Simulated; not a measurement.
La3InN: In on a La site + La on an In site

Computed with a plane-wave PAW code (scalar-relativistic, PAW set soft_2): PBEsol, no spin polarisation, 420 eV cutoff, k-mesh 3×3×3.

The relaxed host crystal (no gap at this level of theory):

```
La In N
1.0
     5.06449    0.00000    0.00000
     0.00000    5.06449    0.00000
     0.00000    0.00000    5.06449
La In N
3 1 1
Direct
  0.00000 0.50000 0.50000
  0.50000 0.00000 0.50000
  0.50000 0.50000 0.00000
  0.00000 0.00000 0.00000
  0.50000 0.50000 0.50000
```

Supercell of 20 atoms, rows of the matrix [[-1,1,1],[1,-1,1],[1,1,-1]] times the cell vectors; In on a La site at (0.000, 0.500, 0.500); La on an In site at (-1.000, 1.000, 0.000) in fractions of the cell above. Atoms are relaxed at the host's cell, from a start shaken by 0.03 Å near the defect.

Distances from the In atom (Å), by shell of the perfect crystal:

```
shell  perfect crystal    relaxed, charge 0
  2 N             2.53  2.70 (2.38 to 3.02)
```

```
charge  gap of the cell on the mesh (eV)
     0                              0.03
```

No formation energy is given, since most atoms moved, so the host may distort by itself.

Relaxed cell at charge 0:

```
La3InN In_La+La_In charge 0
1.0
    -5.0645    5.0645    5.0645
     5.0645   -5.0645    5.0645
     5.0645    5.0645   -5.0645
In La N
4 12 4
Direct
  0.4999 0.7493 0.7192
  0.9839 0.4893 0.4871
  0.0159 0.0053 0.0032
  0.5000 0.4815 0.0153
  0.9703 0.2399 0.7267
  0.0297 0.7698 0.2564
  0.5000 0.2428 0.2755
  0.2497 0.5001 0.2470
  0.7417 0.9661 0.2076
  0.7496 0.5315 0.7819
  0.2571 0.9908 0.7490
  0.7503 0.7502 0.4973
  0.2503 0.2819 0.5323
  0.2582 0.7244 0.9658
  0.7427 0.2336 0.9918
  0.4999 0.0057 0.5101
  0.4999 0.5006 0.4991
  0.9979 0.9997 0.4924
  0.0021 0.5018 0.9944
  0.4999 0.0288 0.0340
```

Caveats: most atoms moved far, the host may distort by itself; small supercell, so energies and levels can be off by tenths of an eV; one random start near the defect, so other minima are possible.

Wall times, where recorded: PBEsol single point (20 atoms), 4.1 s; PBEsol cell relaxation (5 atoms), 8.8 s; PBEsol relaxation (20 atoms), 3.9 min. They ran on 8 threads of Intel Xeon Platinum 8259CL (Skylake/Cascade Lake). Launch command: `dft run input.yaml --threads 8 --pin off --max-ram 14336MiB --backend cpu --events-out ev --progress --plain --runs-dir out`. This isn't a like-for-like benchmark. The machines were shared, and the program was a development build.
